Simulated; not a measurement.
Na2Se (antifluorite) (r2SCAN geometry), in the program:

```xyz
3
Lattice="0.0000 3.3910 3.3910 3.3910 0.0000 3.3910 3.3910 3.3910 0.0000" Properties=species:S:1:pos:R:3 pbc="T T T"
Se    0.0000    0.0000    0.0000
Na    1.6955    1.6955    1.6955
Na    5.0865    5.0865    5.0865
```

G0W0@PBE with 293 empty bands, a screening cutoff of 140 eV and a 4×4×4 mesh (PAW, contour deformation) gives 3.598 eV over the mesh points, from a PBE gap of 2.091 eV; it sums over 310 bands with 283 plane waves in the screening and a wave cutoff of 420 eV. G0W0 values are finite-basis, finite-mesh values. No spin polarisation and no zero-point or thermal motion.

Question: Estimate the gap with starting point LDA.

Answer: 3.448 eV (-0.150 eV), from a Kohn-Sham gap of 1.859 eV.

Question: Another run gave a Kohn-Sham gap of 2.091 eV and a G0W0 gap of 3.648 eV, summing over 555 bands with 537 plane waves in the screening and a wave cutoff of 420 eV. What was changed?

Answer: Empty bands 538, screening cutoff 210 eV. The counts of bands and plane waves show it.

Question: Estimate the gap with empty bands 126, screening cutoff 80 eV.

Answer: 3.475 eV (-0.123 eV), from a Kohn-Sham gap of 2.091 eV.

Question: Estimate the gap with mesh 6×6×6, empty bands 126, screening cutoff 80 eV.

Answer: 3.492 eV (-0.106 eV), from a Kohn-Sham gap of 2.094 eV.

The runs are scalar-relativistic, without spin-orbit coupling.

Time and hardware: 5 timed runs behind this (inputs of 3 atoms) took 5.2 s to 1.7 min of wall time each (median 25 s), on 2 threads of AMD EPYC 9R45 (Zen 5). Launch command: `dft run input.yaml --threads 2 --pin off --max-ram 3686MiB --backend cpu --events-out ev --progress --plain --runs-dir out`. The hosts were shared with other jobs. The program was a development build.
